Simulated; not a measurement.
# As: the cell at several levels of theory

An exercise on one series of results from a longer session: the logs are not shown, and one member is left open.

Code: an electronic-structure code. PAW datasets, plane waves, zero pressure. The calculation is spin-unpolarised, and the structure need not be a phase that has been made.

**Starting point**

The sheet's in-plane cell has a = 4.875 Å, b = 3.519 Å (γ = 90.0°), and its outermost atoms lie 2.24 Å apart along the normal. Near As stand 3 As at 2.35–2.40 Å.

As a file:

```cif
data_structure
_symmetry_space_group_name_H-M 'P 1'
_symmetry_Int_Tables_number 1
_cell_length_a 4.8746
_cell_length_b 3.5192
_cell_length_c 19.0000
_cell_angle_alpha 90.000
_cell_angle_beta 90.000
_cell_angle_gamma 90.000
_cell_volume 325.94
loop_
_atom_site_label
_atom_site_type_symbol
_atom_site_fract_x
_atom_site_fract_y
_atom_site_fract_z
_atom_site_occupancy
As1 As 0.09000 0.00000 0.55882 1
As2 As 0.41000 0.50000 0.55882 1
As3 As 0.59000 0.50000 0.44118 1
As4 As 0.91000 0.00000 0.44118 1
```
The sheet repeats along a and b alone.

The first run:

Input file input.yaml:

```yaml
crystal:
  lattice:
    - [4.8746089, 0.0, 0.0]
    - [0.0, 3.51922984, 0.0]
    - [0.0, 0.0, 19.0]
  atoms:
    - { symbol: As, position: [0.09, 0.0, 0.5588206979] }
    - { symbol: As, position: [0.41, 0.5, 0.5588206979] }
    - { symbol: As, position: [0.59, 0.5, 0.4411793021] }
    - { symbol: As, position: [0.91, 0.0, 0.4411793021] }
  periodic: [true, true, false]
kpoints:
  mp_grid: { grid: [6, 6, 1] }
hamiltonian:
  xc: pbe
scf:
  occupations: { method: fermi_dirac, width: 0.02 }
relax:
  f_tol: 0.005
  cell: {}
```

Steps of the session up to this table: Relaxation with PBE; r2SCAN: cell and atoms; Relaxing with PBEsol; Relaxing with LDA; HSE06: cell and atoms.

One of the session's tables, all rows but one given; the rest of the session is left out.

| level | a (Å) | b (Å) | area (Å²/atom) |
| --- | --- | --- | --- |
| PBE | 4.731 | 3.692 | 4.367 |
| r2SCAN | 4.807 | 3.634 | 4.367 |
| PBEsol | 4.363 | 3.720 | 4.057 |
| LDA | 4.290 | 3.706 | 3.974 |
| HSE06 | ? | ? | ? |

Estimate the missing values for HSE06.

**Answer.** a (Å): 4.493; b (Å): 3.725; area (Å²/atom): 4.183. In the column «a (Å)» it lies between PBEsol (4.363) and PBE (4.731).

In words: From the start to the first minimum the area moved by +1.8 %. The area spreads over 9.9 % between the levels. LDA's area lies 9.0 % below PBE's. The meshes differ: PBE 6×6×1, r2SCAN 6×6×1, PBEsol 6×6×1, LDA 6×6×1, HSE06 4×4×1.

Limits of these values: Warnings in the runs' records: band table not solved further, slab cell height set, xc potential rough in thin density.

Wall-clock times with 4 atoms in the input: LDA relaxation, 23 s; r2SCAN relaxation, 27 s; PBE relaxation, 28 s; PBEsol relaxation, 28 s; HSE06 relaxation, 2.1 min. They ran on one NVIDIA H100 GPU, with 2 threads of AMD EPYC 7R13 (Zen 3). The times give a sense of scale, and aren't a controlled comparison. The hosts were shared with other jobs. The program was a development build.
